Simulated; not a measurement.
# FeN under compression and expansion

```cif
data_structure
_symmetry_space_group_name_H-M 'Fm-3m'
_symmetry_Int_Tables_number 225
_cell_length_a 4.0298
_cell_length_b 4.0298
_cell_length_c 4.0298
_cell_angle_alpha 90.000
_cell_angle_beta 90.000
_cell_angle_gamma 90.000
_cell_volume 65.44
loop_
_atom_site_label
_atom_site_type_symbol
_atom_site_symmetry_multiplicity
_atom_site_Wyckoff_symbol
_atom_site_fract_x
_atom_site_fract_y
_atom_site_fract_z
_atom_site_occupancy
Fe1 Fe 4 a 0.00000 0.00000 0.00000 1
N1 N 4 b 0.50000 0.00000 0.00000 1
```

The runs use the primitive cell with vectors (0.000, 2.015, 2.015), (2.015, 0.000, 2.015), (2.015, 2.015, 0.000) Å, to which the k mesh refers.

The cell was built from the rocksalt type and relaxed in the same program, and has space group Fm-3m; it needn't be a known or the stable phase.

Other magnetic orders may lie lower; this is the state that the run reached.

Methods: DFT, PBE, all-electron LAPW, scalar-relativistic; DFT, PBE, PAW with the program's default frozen-core files, scalar-relativistic.

For LAPW: a Γ-centred 14×14×14 k mesh, Fermi–Dirac smearing of 0.05 eV, basis error target 0.25 meV/atom, spin-polarised from start moments Fe1 3 μB. PAW takes a cutoff of 420 eV at this cell. The runs share mesh, smearing and spin set-up. Plane-wave (PAW) pressures include the program's estimate of the Pulay term.

The cell above is scaled evenly, with fractional coordinates and shape held.

```tsv
V/V(cell)	V (Å³/atom)	P, LAPW (GPa)	P, PAW (GPa)	moment, LAPW (μB)	free energy over the lowest listed, PAW (meV/atom)
0.9600	7.853	10.12	10.17	1.51	9.7
0.9800	8.017	4.00	4.14	1.58	2.6
1.0000	8.180	-0.18	0.03	1.75	0.6
1.0200	8.344	1.78	1.94	2.29	0.0
1.0400	8.507	-2.16	-2.05	2.39	0.0
```

The moment jumps between volumes, so a single smooth equation of state doesn't describe these points.

Timing: 10 timed runs behind this (inputs of 2 atoms) took 9.8 to 82 s of wall time each (median 43 s), on one thread (processor not recorded). Launch command: `dft run input.yaml --threads 1 --pin off --max-ram 3072MiB --backend cpu --events-out ev --progress --plain --runs-dir out`. The program was a development build.
